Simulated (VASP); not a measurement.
# AlGaN2 (P3m1) in VASP: notebook

One crystal, AlGaN2, is run at these levels: PBEsol; tasks: band structure.

All numbers are computed with VASP 6.6.1; they aren't measurements. Logs are shortened: lines on timing, memory, paths and dates and some standing lists are left out, and cuts for length are marked.

## Step 1: The structure

Symmetry: P3m1, No. 156, trigonal system. The conventional cell has a = 3.145 Å, b = 3.145 Å, c = 5.094 Å, α = 90.00°, β = 90.00°, γ = 120.00°. Ga (site symmetry 3m) has 4 N at 1.93 to 1.96 Å as nearest neighbours. Around Al (site symmetry 3m) lie 4 N at 1.90 to 1.91 Å. N (site symmetry 3m) is surrounded by 3 Al at 1.91 Å and 1 Ga at 1.96 Å. Around N (site symmetry 3m) lie 1 Al at 1.90 Å and 3 Ga at 1.93 Å.

The cell comes from a database or a generator and needn't be the stable form of this composition.

## Step 2: Band structure, PBEsol

The input, POSCAR:

```
AlGaN2                                  
1.0
    3.1450441565     -0.0000000000      0.0000000000
   -1.5725220783      2.7236881280     -0.0000000000
   -0.0000000000     -0.0000000000      5.0935320922
  Ga              Al              N             
     1     1     2
Direct
     0.6666666699999979    0.3333333300000021    0.5018344063746274
     0.3333333300000021    0.6666666699999979    0.9996180964492071
     0.6666666699999979    0.3333333300000021    0.8864697594416172
     0.3333333300000021    0.6666666699999979    0.3720777377345530
```

The input, INCAR.step1:

```
PREC = Accurate ; ENCUT = 520
EDIFF = 1E-6 ; ISMEAR = 0
SIGMA = 0.02 ; LREAL = F
LASPH = T ; NELM = 60
ALGO = Normal ; ISIF = 2
LWAVE = F ; LCHARG = T
GGA = PS
```

The input, KPOINTS.step1:

```
regular mesh
0
Gamma
  9 9 5
```

The input, INCAR.step2:

```
PREC = Accurate ; ENCUT = 520
EDIFF = 1E-6 ; ISMEAR = 0
SIGMA = 0.05 ; LREAL = F
LASPH = T ; NELM = 60
ALGO = Normal ; ISIF = 2
LWAVE = F ; LCHARG = F
GGA = PS ; ICHARG = 11
```

The input, KPOINTS.step2:

```
path GMKGALHA,LM,KH
15
line-mode
reciprocal
 0.0000000000  0.0000000000  0.0000000000  G
 0.5000000000  0.0000000000  0.0000000000  M

 0.5000000000  0.0000000000  0.0000000000  M
 0.3333333333  0.3333333333  0.0000000000  K

 0.3333333333  0.3333333333  0.0000000000  K
 0.0000000000  0.0000000000  0.0000000000  G

 0.0000000000  0.0000000000  0.0000000000  G
 0.0000000000  0.0000000000  0.5000000000  A

 0.0000000000  0.0000000000  0.5000000000  A
 0.5000000000  0.0000000000  0.5000000000  L

 0.5000000000  0.0000000000  0.5000000000  L
 0.3333333333  0.3333333333  0.5000000000  H

 0.3333333333  0.3333333333  0.5000000000  H
 0.0000000000  0.0000000000  0.5000000000  A

 0.5000000000  0.0000000000  0.5000000000  L
 0.5000000000  0.0000000000  0.0000000000  M

 0.3333333333  0.3333333333  0.0000000000  K
 0.3333333333  0.3333333333  0.5000000000  H
```

Potentials or basis: VASP PAW PBE potentials, release 64 (Ga_d, Al, N).

Started as:

```console
> cat potpaw_PBE.64/Ga_d/POTCAR potpaw_PBE.64/Al/POTCAR potpaw_PBE.64/N/POTCAR > POTCAR
> cp INCAR.step1 INCAR
> cp KPOINTS.step1 KPOINTS
> mpirun -np 1 vasp_std > vasp.out
> cp INCAR.step2 INCAR
> cp KPOINTS.step2 KPOINTS
> mpirun -np 1 vasp_std > vasp.out
```

OUTCAR:

```text
PREC = Accurate
   ENCUT = 520
   EDIFF = 1E-6
   ISMEAR = 0
   LREAL = F
   LASPH = T
   NELM = 60
   ISIF = 2
   GGA = PS
   ICHARG = 11

 ion  position               nearest neighbor table
   1  0.667  0.333  0.502-   4 1.93   4 1.93   4 1.93   3 1.96   2 3.12   2 3.12   2 3.12   2 3.14
                             2 3.14   2 3.14
   2  0.333  0.667  1.000-   4 1.90   3 1.91   3 1.91   3 1.91   1 3.12   1 3.12   1 3.12   1 3.14
                             1 3.14   1 3.14
   3  0.667  0.333  0.886-   2 1.91   2 1.91   2 1.91   1 1.96
   4  0.333  0.667  0.372-   2 1.90   1 1.93   1 1.93   1 1.93

  LATTYP: Found a hexagonal cell.
 ALAT       =     3.1450441565
 C/A-ratio  =     1.6195423144

  Lattice vectors:

 A1 = (   3.1450441565,   0.0000000000,   0.0000000000)
 A2 = (  -1.5725220783,   2.7236881280,   0.0000000000)
 A3 = (   0.0000000000,   0.0000000000,   5.0935320922)

Analysis of symmetry for initial positions (statically):
=====================================================================
 Subroutine PRICEL returns:
 Original cell was already a primitive cell.

 Routine SETGRP: Setting up the symmetry group for a
 hexagonal supercell.

 Subroutine GETGRP returns: Found  6 space group operations
 (whereof  6 operations were pure point group operations)
 out of a pool of 24 trial point group operations.

The static configuration has the point symmetry C_3v.

Analysis of symmetry for dynamics (positions and initial velocities):
=====================================================================
 Subroutine PRICEL returns:
 Original cell was already a primitive cell.

 Routine SETGRP: Setting up the symmetry group for a
 hexagonal supercell.

 Subroutine GETGRP returns: Found  6 space group operations
 (whereof  6 operations were pure point group operations)
 out of a pool of 24 trial point group operations.

The dynamic configuration has the point symmetry C_3v.

 Subroutine INISYM returns: Found  6 space group operations
 (whereof  6 operations are pure point group operations),
 and found     1 'primitive' translations

----------------------------------------------------------------------------------------

                                     Primitive cell

  volume of cell :      43.6318

  direct lattice vectors                    reciprocal lattice vectors
     3.145044157  0.000000000  0.000000000     0.317960560  0.183574615  0.000000000
    -1.572522078  2.723688128  0.000000000     0.000000000  0.367149230  0.000000000
     0.000000000  0.000000000  5.093532092     0.000000000  0.000000000  0.196327417

  length of vectors
     3.145044157  3.145044150  5.093532092     0.367149230  0.367149230  0.196327417

  position of ions in fractional coordinates (direct lattice)
     0.666666670  0.333333330  0.501834406
     0.333333330  0.666666670  0.999618096
     0.666666670  0.333333330  0.886469759
     0.333333330  0.666666670  0.372077738

  ion indices of the primitive-cell ions
   primitive index   ion index
                 1           1
                 2           2
                 3           3
                 4           4

----------------------------------------------------------------------------------------

 KPOINTS: path GMKGALHA,LM,KH

Interpolating k-points between supplied coordinates.

 Line segments in fractional coordinates (reciprocal lattice):
    0.000000  0.000000  0.000000  ...  0.500000  0.000000  0.000000
    0.500000  0.000000  0.000000  ...  0.333333  0.333333  0.000000
    0.333333  0.333333  0.000000  ...  0.000000  0.000000  0.000000
    0.000000  0.000000  0.000000  ...  0.000000  0.000000  0.500000
    0.000000  0.000000  0.500000  ...  0.500000  0.000000  0.500000
    0.500000  0.000000  0.500000  ...  0.333333  0.333333  0.500000
    0.333333  0.333333  0.500000  ...  0.000000  0.000000  0.500000
    0.500000  0.000000  0.500000  ...  0.500000  0.000000  0.000000
    0.333333  0.333333  0.000000  ...  0.333333  0.333333  0.500000

 Generated    15 points on each line segment, for a total of    135 k-points:

 Following reciprocal coordinates:
            Coordinates               Weight
  0.000000  0.000000  0.000000      0.007407
  0.035714  0.000000  0.000000      0.007407
  0.071429  0.000000  0.000000      0.007407
  0.107143  0.000000  0.000000      0.007407
  0.142857  0.000000  0.000000      0.007407
  0.178571  0.000000  0.000000      0.007407
[... 16 lines left out ...]
  0.416667  0.166667  0.000000      0.007407
  0.404762  0.190476  0.000000      0.007407
 [... further k-points ...]
   k-points           NKPTS =    135   k-points in BZ     NKDIM =    135   number of bands    NBANDS=     17
   number of dos      NEDOS =    301   number of ions     NIONS =      4
   total plane-waves  NPLWV =  23040
   dimension x,y,z NGX =    24 NGY =   24 NGZ =   40
   dimension x,y,z NGXF=    48 NGYF=   48 NGZF=   80
   ions per type =               1   1   2
   NGX,Y,Z   is equivalent  to a cutoff of  12.69, 12.69, 13.06 a.u.
   NGXF,Y,Z  is equivalent  to a cutoff of  25.37, 25.37, 26.11 a.u.
 SYSTEM =  unknown system
   PREC   = accura    normal or accurate (medium, high low for compatibility)
   ISTART =      0    job   : 0-new  1-cont  2-samecut
   ICHARG =     11    charge: 1-file 2-atom 10-const
   ISPIN  =      1    spin polarized calculation?
   LNONCOLLINEAR =      F non collinear calculations
   LSORBIT =      F    spin-orbit coupling
   LASPH  =      T    aspherical Exc in radial PAW
   ENCUT  =  520.0 eV  38.22 Ry    6.18 a.u.   5.85  5.85  9.47*2*pi/ulx,y,z
   NELM   =     60;   NELMIN=  2; NELMDL=  0     # of ELM steps
   EDIFF  = 0.1E-05   stopping-criterion for ELM
   LREAL  =      F    real-space projection
   EDIFFG = 0.1E-04   stopping-criterion for IOM
   NSW    =      0    number of steps for IOM
   IBRION =     -1    ionic relax: 0-MD 1-quasi-New 2-CG
   NFREE  =      0    steps in history (QN), initial steepest desc. (CG)
   ISIF   =      2    stress and relaxation
   ISYM   =      2    0-nonsym 1-usesym 2-fastsym
   POTIM  = 0.5000    time-step for ionic-motion
   TEBEG  =    0.0;   TEEND  =   0.0 temperature during run
   PSTRESS=    0.0 pullay stress
   NELECT =      26.0000    total number of electrons
   NUPDOWN=      -1.0000    fix difference up-down
   EMIN   =  10.00;   EMAX   =-10.00  energy-range for DOS
   EFERMI =   0.00;   METHOD = LEGACY
   ISMEAR =     0;   SIGMA  =   0.05  broadening in eV -4-tet -1-fermi 0-gaus
   EFERMI_NEDOS =   21; number of points for ismear=-14 and -15
   IALGO  =     38    algorithm
   IMIX   =      4    mixing-type and parameters
     AMIX     =   0.40;   BMIX     =  1.00
     AMIX_MAG =   1.60;   BMIX_MAG =  1.00
  volume/ion in A,a.u.               =      10.91        73.61
  Fermi-wavevector in a.u.,A,eV,Ry     =   1.377627  2.603337 25.821890  1.897855
  Thomas-Fermi vector in A             =   2.502763
   LORBIT       =      0    0 simple, 1 ext, 2 COOP (PROOUT), +10 PAW based schemes
   GGA     = PS    functional components
   LHFCALC =     F    Hartree Fock is set to
   AEXX    =    0.0000 exact exchange contribution
   IVDW    =     0    specifies the selected vdW correction
   LEPSILON=     F    determine dielectric tensor
   LRPA    =     F    only Hartree local field effects (RPA)
 non-spin polarized calculation
 Gauss-broadening in eV      SIGMA  =   0.05
  energy-cutoff  :      520.00
  volume of cell :       43.63
 maximum number of plane-waves:      1194
 NGX is ok and might be reduce to    24

 number of electron      26.0000016 magnetization

 Free energy of the ion-electron system (eV)
  ---------------------------------------------------
  ext. energy  EPLUGINS =         0.00000000
  ---------------------------------------------------
  free energy    TOTEN  =       -27.89460249 eV

  energy without entropy =      -27.89460249  energy(sigma->0) =      -27.89460249

 E-fermi :   5.9034     XC(G=0): -11.5371

 val. band max:        5.6718966354   @ k =   0.0000   0.0000   0.0000
 cond. band min:       8.5208607994   @ k =   0.0000   0.0000   0.0000
 fundamental gap:      2.8489641640
 Fermi energy:         5.9033963125

 k-point     1 :       0.0000    0.0000    0.0000
  band No.  band energies     occupation
      1      -9.9928      2.00000
      2      -8.6644      2.00000
      3      -7.4224      2.00000
      4      -7.4224      2.00000
      5      -7.1387      2.00000
      6      -7.1387      2.00000
[... 9 lines left out ...]
     16      15.3157      0.00000
     17      16.2043      0.00000

 k-point     2 :       0.0357    0.0000    0.0000
  band No.  band energies     occupation
      1      -9.9781      2.00000
      2      -8.6597      2.00000
      3      -7.4205      2.00000
      4      -7.4198      2.00000
      5      -7.1409      2.00000
      6      -7.1388      2.00000
[... 9 lines left out ...]
     16      15.2676      0.00000
     17      16.1535      0.00000

 k-point     3 :       0.0714    0.0000    0.0000
  band No.  band energies     occupation
      1      -9.9348      2.00000
      2      -8.6458      2.00000
      3      -7.4141      2.00000
      4      -7.4121      2.00000
      5      -7.1474      2.00000
      6      -7.1391      2.00000
[... 9 lines left out ...]
     16      15.1068      0.00000
     17      15.8334      0.00000

 k-point     4 :       0.1071    0.0000    0.0000
  band No.  band energies     occupation
      1      -9.8645      2.00000
      2      -8.6237      2.00000
      3      -7.4023      2.00000
      4      -7.3999      2.00000
      5      -7.1570      2.00000
      6      -7.1394      2.00000
[... 9 lines left out ...]
     16      14.8325      0.00000
     17      15.4772      0.00000
[... 343 lines left out ...]
      1      -8.8804      2.00000
      2      -8.1451      2.00000
      3      -7.3004      2.00000
      4      -7.2666      2.00000
      5      -7.1106      2.00000
      6      -6.5092      2.00000
[... 9 lines left out ...]
     16      12.9556      0.00000
     17      14.8550      0.00000

 k-point    23 :       0.4167    0.1667    0.0000
  band No.  band energies     occupation
      1      -8.8718      2.00000
      2      -8.1358      2.00000
      3      -7.3028      2.00000
      4      -7.2601      2.00000
      5      -7.1193      2.00000
      6      -6.4978      2.00000
[... 9 lines left out ...]
     16      13.1372      0.00000
     17      14.7544      0.00000

 k-point    24 :       0.4048    0.1905    0.0000
  band No.  band energies     occupation
      1      -8.8632      2.00000
      2      -8.1260      2.00000
      3      -7.3059      2.00000
      4      -7.2521      2.00000
      5      -7.1282      2.00000
      6      -6.4852      2.00000
[... 9 lines left out ...]
     16      13.3229      0.00000
     17      14.7479      0.00000

 [... further k-points ...]

------------------------ aborting loop because EDIFF is reached ----------------------------------------

  FORCE on cell =-STRESS in cart. coord.  units (eV):
  Direction    XX          YY          ZZ          XY          YZ          ZX
  --------------------------------------------------------------------------------------
  -------------------------------------------------------------------------------------
  Total        1.3943585      1.3943585      0.8938946     -0.0000000      0.0000000     -0.0000000
  in kB       51.2014034     51.2014032     32.8241679     -0.0000000      0.0000000     -0.0000000
  external PRESSURE =      45.0756582 kB  Pullay stress =       0.0000000 kB

 VOLUME and BASIS-vectors are now :
 -----------------------------------------------------------------------------
  energy-cutoff  :      520.00
  volume of cell :       43.63
      direct lattice vectors                 reciprocal lattice vectors
     3.145044157  0.000000000  0.000000000     0.317960560  0.183574615  0.000000000
    -1.572522078  2.723688128  0.000000000     0.000000000  0.367149230  0.000000000
     0.000000000  0.000000000  5.093532092     0.000000000  0.000000000  0.196327417

 POSITION                                       TOTAL-FORCE (eV/Angst)
 -----------------------------------------------------------------------------------
      1.57252      0.90790      2.55611         0.000000     -0.000000      0.089860
     -0.00000      1.81579      5.09159        -0.000000      0.000000     -0.059231
      1.57252      0.90790      4.51526        -0.000000      0.000000      0.221499
     -0.00000      1.81579      1.89519        -0.000000      0.000000     -0.252127
 -----------------------------------------------------------------------------------
    total drift:                               -0.005032      0.002905     -0.031540

  FREE ENERGIE OF THE ION-ELECTRON SYSTEM (eV)
  ---------------------------------------------------
  free  energy   TOTEN  =       -27.8946024923 eV

  energy  without entropy=      -27.8946024923  energy(sigma->0) =      -27.89460249
```

Run time: 37 s. Hardware: 1 thread of Intel Xeon 6975P-C (Granite Rapids), shared host; peak memory 0.22 GiB.

What came out:

```
Band gap on the k mesh  : 2.85 eV, direct
Band gap along the path : 2.85 eV, direct
```

Levels at the corners of the path, in eV from the valence-band top:
```tsv
point	band 9	band 10	band 11	band 12	band 13	band 14	band 15	band 16	band 17
Γ	-1.11	-1.11	-0.11	0.00	0.00	2.85	5.47	9.64	10.53
M	-4.68	-3.89	-2.48	-2.12	-0.87	5.12	5.78	6.75	9.71
M	-4.68	-3.89	-2.48	-2.12	-0.87	5.12	5.78	6.75	9.93
K	-5.16	-4.06	-2.94	-2.67	-2.64	4.86	8.22	8.28	8.73
K	-5.16	-4.06	-2.94	-2.67	-2.64	4.86	8.22	8.28	8.74
Γ	-1.11	-1.11	-0.11	0.00	0.00	2.85	5.47	9.64	10.46
Γ	-1.11	-1.11	-0.11	0.00	0.00	2.85	5.47	9.64	10.46
A	-3.10	-0.91	-0.91	-0.21	-0.21	4.88	5.60	8.93	9.50
A	-3.10	-0.91	-0.91	-0.21	-0.21	4.88	5.60	8.93	9.61
L	-5.75	-1.96	-1.86	-1.64	-1.44	4.44	5.00	7.74	8.95
L	-5.75	-1.96	-1.86	-1.64	-1.44	4.44	5.00	7.74	8.94
H	-5.00	-4.26	-3.99	-1.29	-1.11	6.53	6.84	7.18	7.57
H	-5.00	-4.26	-3.99	-1.29	-1.11	6.53	6.84	7.18	7.57
A	-3.10	-0.91	-0.91	-0.21	-0.21	4.88	5.60	8.93	9.50
L	-5.75	-1.96	-1.86	-1.64	-1.44	4.44	5.00	7.74	8.94
M	-4.68	-3.89	-2.48	-2.12	-0.87	5.12	5.78	6.75	9.72
K	-5.16	-4.06	-2.94	-2.67	-2.64	4.86	8.22	8.28	8.73
H	-5.00	-4.26	-3.99	-1.29	-1.11	6.53	6.84	7.18	7.57
```

Caveat: the log is that of the step along the path at fixed density, whose energy, stress, charges and moments have no meaning; the PAW data sets were made with another functional, which shifts forces and pressure a little.

## Step 3: Band structure, PBEsol, non-collinear spin, zero start, spin-orbit coupling

POSCAR is that of step 2.

Changes to INCAR.step1 since step 2:

```diff
@@ -6,2 +6,4 @@
 LWAVE = F ; LCHARG = T
+MAGMOM = 0 0 0 0 0 0 0 0 0 0 0 0 ; LORBIT = 11
+LSORBIT = T ; GGA_COMPAT = F
 GGA = PS
```

KPOINTS.step1 is that of step 2.

Changes to INCAR.step2 since step 2:

```diff
@@ -6,2 +6,4 @@
 LWAVE = F ; LCHARG = F
+MAGMOM = 0 0 0 0 0 0 0 0 0 0 0 0 ; LORBIT = 11
+LSORBIT = T ; GGA_COMPAT = F
 GGA = PS ; ICHARG = 11
```

KPOINTS.step2 is that of step 2.

Potentials or basis: VASP PAW PBE potentials, release 64 (Ga_d, Al, N).

Started as:

```console
> cat potpaw_PBE.64/Ga_d/POTCAR potpaw_PBE.64/Al/POTCAR potpaw_PBE.64/N/POTCAR > POTCAR
> cp INCAR.step1 INCAR
> cp KPOINTS.step1 KPOINTS
> mpirun -np 1 vasp_ncl > vasp.out
> cp INCAR.step2 INCAR
> cp KPOINTS.step2 KPOINTS
> mpirun -np 1 vasp_ncl > vasp.out
```

It took 4 min on 1 thread of Intel Xeon 6975P-C (Granite Rapids), shared host; peak memory 0.43 GiB.

It converged, with:

```
Net moment : 0.00 μB per cell
```

Moments on the atoms (μB; x, y, z):
```
Ga  0.00 0.00 0.00
Al  0.00 0.00 0.00
N   0.00 0.00 0.00
N   0.00 0.00 0.00
```

Caveat: the log is that of the step along the path at fixed density, whose energy, stress, charges and moments have no meaning; the PAW data sets were made with another functional, which shifts forces and pressure a little.
